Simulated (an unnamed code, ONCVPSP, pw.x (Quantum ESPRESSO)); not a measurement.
**From atom to crystal: ONCV potential for gallium (Ga)**

gallium (Ga), optimised norm-conserving Vanderbilt (ONCV), made with ONCVPSP 4.0.1.1 (patched build) (PBE, scalar-relativistic). Core [Ar] 3d10, reference 4s2 4p1. Waves: 4s: rc 1.85 bohr, ncon 4, nbas 8, qcut 3.8 1/bohr, local; 4p: rc 1.95 bohr, ncon 4, nbas 9, qcut 4.6 1/bohr, 2 projectors, debl 0.8 Ha; d scattering state at 0.4 Ha: rc 1.85 bohr, ncon 4, nbas 8, qcut 6 1/bohr, 2 projectors, debl 3.8 Ha. Local part: the s channel. Core correction: none.

Atomic tests: cutoffs needed: 7.1 Ha and 28 Ha (the cutoffs (Ha) at which the residual kinetic energy of the hardest occupied pseudo-wave falls to 1 and 0.1 mHa per electron) The cutoffs count occupied waves only; projector 2 of the d channel, the hardest unoccupied one, needs 92 Ha at the loose tolerance.; ghost test: ghosts flagged at negative energy: p at -1775.6 eV, d at -138.1 eV; no localised positive-energy state flagged; a true bound ghost makes a file unfit for plane-wave use; largest excitation error: +58 meV (all-electron minus pseudo) for 4s1 4p0, out of 4 test configurations.

Crystal test: bcc Ga in pw.x 7.5, no spin, 14³ k-points, Fermi–Dirac smearing 0.01 Ry, cutoffs 65/260 Ry. The reference is all-electron LAPW (unnamed code) with the same functional, mesh and smearing; V0 and B0 come from Birch–Murnaghan fits to the pressures at five volumes. Errors are pseudo minus all-electron; Δ is the rms difference of the E(V) curves that follow from these fits, minima aligned, over ±6 % about the mean V0. Mesh and smearing are coarse, so the numbers serve the comparison and aren't converged zero-temperature values; the lattice is a test structure that the element need not adopt.

All-electron: a0 = 3.373 Å (V0 = 19.18 Å³/atom), B0 = 46.6 GPa.

Question: How far does the potential miss the all-electron equation of state?

Answer: converged, but broken (pressure over 100 GPa off). The pressure does not cross zero within the volumes sampled, so no fit is given. The pseudo pressure rises with volume over the whole range, a mechanical instability. Note: ghosts flagged at negative energy: p at -1775.6 eV, d at -138.1 eV; no localised positive-energy state flagged. A true bound ghost makes a file unfit for plane-wave use. A pressure error of this size marks a broken potential; the numbers have no physical meaning.

| V (Å³/atom) | P all-electron (GPa) | P pseudo (GPa) |
| --- | --- | --- |
| 18.452 | 2.00 | -8326.53 |
| 18.937 | 0.61 | -8044.24 |
| 19.423 | -0.57 | -7685.01 |
| 19.909 | -1.57 | -7360.20 |
| 20.394 | -2.44 | -7227.19 |

Question: At the middle volume, how do free energy and pressure move when the wave cutoff is lowered (ecutrho kept at four times it)?

Answer:

```
cutoff (Ry)  shift of F (meV/atom)  shift of P (GPa)
         29              +364977.2          -6418.33
         39              +118745.5          +7789.43
         52               +83411.0          +7400.36
```

Input at the middle volume:

```
&control
  calculation='scf', prefix='x', pseudo_dir='./', outdir='./tmp', tstress=.true., disk_io='none'
/
&system
  ibrav=0, nat=1, ntyp=1, ecutwfc=65, ecutrho=260, nbnd=8,
  occupations='smearing', smearing='fd', degauss=0.01
/
&electrons
  conv_thr=1e-09, mixing_beta=0.4, electron_maxstep=70
/
ATOMIC_SPECIES
Ga 1.0 Ga.UPF
CELL_PARAMETERS angstrom
  -1.69337095 1.69337095 1.69337095
  1.69337095 -1.69337095 1.69337095
  1.69337095 1.69337095 -1.69337095
ATOMIC_POSITIONS crystal
Ga 0.0000 0.0000 0.0000
K_POINTS automatic
14 14 14 0 0 0
```

```bash
pw.x < Ga.scf.in > Ga.scf.out
```

Lines of the output:

```
Message from routine setup:
     using ibrav=0 with symmetry is DISCOURAGED, use correct ibrav instead
     lattice parameter (alat)  =       5.5426  a.u.
     unit-cell volume          =     131.0729 (a.u.)^3
     number of electrons       =         3.00
     number of Kohn-Sham states=            8
     kinetic-energy cutoff     =      65.0000  Ry
     charge density cutoff     =     260.0000  Ry
     scf convergence threshold =      1.0E-09
     Exchange-correlation= PBE
     number of k points=   104  Fermi-Dirac smearing, width (Ry)=  0.0100
     iteration #  1     ecut=    65.00 Ry     beta= 0.40
     total energy              =    -275.69979250 Ry
     estimated scf accuracy    <       5.46647190 Ry
     iteration #  2     ecut=    65.00 Ry     beta= 0.40
     total energy              =    -274.22996734 Ry
     estimated scf accuracy    <       1.96102740 Ry
     iteration #  3     ecut=    65.00 Ry     beta= 0.40
     total energy              =    -274.24681242 Ry
     estimated scf accuracy    <       0.00020577 Ry
     iteration #  4     ecut=    65.00 Ry     beta= 0.40
     total energy              =    -274.24672857 Ry
     estimated scf accuracy    <       0.00026646 Ry
     iteration #  5     ecut=    65.00 Ry     beta= 0.40
     total energy              =    -274.24667113 Ry
     estimated scf accuracy    <       0.00009018 Ry
     iteration #  6     ecut=    65.00 Ry     beta= 0.40
     total energy              =    -274.24667204 Ry
     estimated scf accuracy    <       0.00000094 Ry
     iteration #  7     ecut=    65.00 Ry     beta= 0.40
     total energy              =    -274.24667236 Ry
     estimated scf accuracy    <       0.00000057 Ry
     iteration #  8     ecut=    65.00 Ry     beta= 0.40
     total energy              =    -274.24667238 Ry
     estimated scf accuracy    <       0.00000002 Ry
     iteration #  9     ecut=    65.00 Ry     beta= 0.40
     the Fermi energy is -1198.8972 ev
!    total energy              =    -274.24667237 Ry
     estimated scf accuracy    <          7.3E-10 Ry
     smearing contrib. (-TS)   =      -0.00554338 Ry
     The total energy is F=E-TS. E is the sum of the following terms:
     one-electron contribution =    -270.47235672 Ry
     hartree contribution      =       5.66641035 Ry
     xc contribution           =      -4.31752230 Ry
     ewald contribution        =      -5.11766033 Ry
     convergence has been achieved in   9 iterations
          total   stress  (Ry/bohr**3)                   (kbar)     P=   -76850.05
     Message from routine punch:
     Nothing written, as per user request (disk_io='none')
```

The run at the middle volume (104 k-points, 9 iterations) took about 25 s on one core of a shared host (Neoverse-N1, 64 threads, 124 GiB, load 60).
